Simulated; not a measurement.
WC-type LuSb

Level of theory: DFT, PBE, scalar-relativistic, no spin polarisation; plane waves to 420 eV with PAW datasets, 10×10×8 k-mesh, Gaussian smearing of 0.05 eV. The datasets are the program's generated set soft_2.

```
Lu Sb
1.0
     4.20586    0.00000    0.00000
    -2.10293    3.64238    0.00000
     0.00000    0.00000    3.82324
Lu Sb
1 1
Direct
  0.00000 0.00000 0.00000
  0.66667 0.33333 0.50000
```

This is a trial structure: such lanthanide and actinide compounds mostly take the rock-salt structure.

The cell is relaxed to zero pressure at this level.

The cell has space group P-6m2 (read at 0.01 Å). In it the stress is 0.02, 0.02, 0.00, 0.00, 0.00, 0.00 GPa and the largest force component 0.000 eV/Å. Each change below starts from this cell, without further relaxation. Stress is in GPa, positive in compression, in the order xx, yy, zz, yz, xz, xy; energies are counted from the cell above and are free energies with the smearing's entropy, which match forces and stress in a metal.

Q: What happens when atom 1 (Lu) is moved by 0.12 Å along z?

A: The energy changes by 21.3 meV per cell, and the force on it along the shift is -0.372 eV/Å (−F/u = 3.10 eV/Å²). Stress: 0.40, 0.40, 0.21, 0.00, 0.00, 0.00.
```tsv
atom	Fx (eV/Å)	Fy	Fz
Lu1	0.000	0.000	-0.372
Sb2	0.000	0.000	0.372
```
In a harmonic crystal the energy would rise by −½F·u = ½ × 3.10 × 0.12² eV = 22.3 meV, close to the run's value; the rest is anharmonic or numerical.

Q: What happens when atom 1 (Lu) is moved by 0.05 Å along x?

A: The energy changes by 4.9 meV per cell, and the force on it along the shift is -0.196 eV/Å (−F/u = 3.91 eV/Å²). Stress: 0.05, 0.04, 0.05, 0.00, 0.00, 0.48.
```
atom  Fx (eV/Å)      Fy     Fz
 Lu1     -0.196  -0.012  0.000
 Sb2      0.196   0.012  0.000
```
In a harmonic crystal the energy would rise by −½F·u = ½ × 3.91 × 0.05² eV = 4.9 meV, which matches.

Q: What stress follows from an engineering strain of 3 % in yz, atoms carried along?

A: 0.09, 0.10, 0.00, -0.56, 0.00, 0.00 GPa; the energy changes by 3.0 meV per cell.
```tsv
atom	Fx (eV/Å)	Fy	Fz
Lu1	0.000	0.011	-0.001
Sb2	0.000	-0.011	0.001
```
The change of the stress over the strain gives a clamped-atom stiffness of about 18.5 GPa for this component.
In a harmonic crystal the energy would rise by V(½Cε² − σ₀ε), with σ₀ the stress of the unstrained cell, = 3.1 meV, which matches.

Q: A single strain component, atoms carried along, gave the stress -0.27, -0.93, -0.37, 0.00, 0.00, 0.00. Which component, and about how large?

A: An engineering strain of 1 % in yy; the energy changes by 1.7 meV per cell.

Q: All atoms and the cell are disturbed at random:
```xyz
2
Lattice="4.1644 -0.0157 -0.0116 -2.0958 3.7320 0.0302 -0.0105 0.0257 3.8469" Properties=species:S:1:pos:R:3 pbc="T T T"
Lu    0.0015   -0.0710    0.0577
Sb    2.0709    1.3173    1.8681
```
Give the energy change, the stress and the forces.

A: 57.2 meV per cell; stress -0.94, -0.45, -0.48, -0.80, 0.11, 0.27 GPa.
| atom | Fx (eV/Å) | Fy | Fz |
| --- | --- | --- | --- |
| Lu1 | -0.034 | 0.513 | -0.356 |
| Sb2 | 0.034 | -0.513 | 0.356 |

Q: All atoms and the cell are disturbed at random:
```
CELL_PARAMETERS angstrom
4.20011 -0.04399 0.05750
-2.13816 3.68169 -0.04819
0.05227 -0.02040 3.81975
ATOMIC_POSITIONS crystal
Lu 0.98682 0.97530 0.99484
Sb 0.67984 0.35804 0.50516
```
Give the energy change, the stress and the forces.

A: 75.5 meV per cell; stress -1.51, 1.76, 1.27, 0.63, -0.26, 0.60 GPa.
```
atom  Fx (eV/Å)      Fy      Fz
 Lu1     -0.050   0.816   0.164
 Sb2      0.050  -0.816  -0.164
```

No spin–orbit coupling, a notable omission for heavy elements.

Timing: 7 timed runs behind this (PBE single point; inputs of 2 atoms) took 9.4 to 34 s of wall time each (median 22 s), on 2 threads of Arm Neoverse V2. Launch command: `dft run input.yaml --threads 2 --pin off --max-ram 2662MiB --backend cpu --events-out ev --progress --plain --runs-dir out`. The hosts were shared, and the program was a development build.
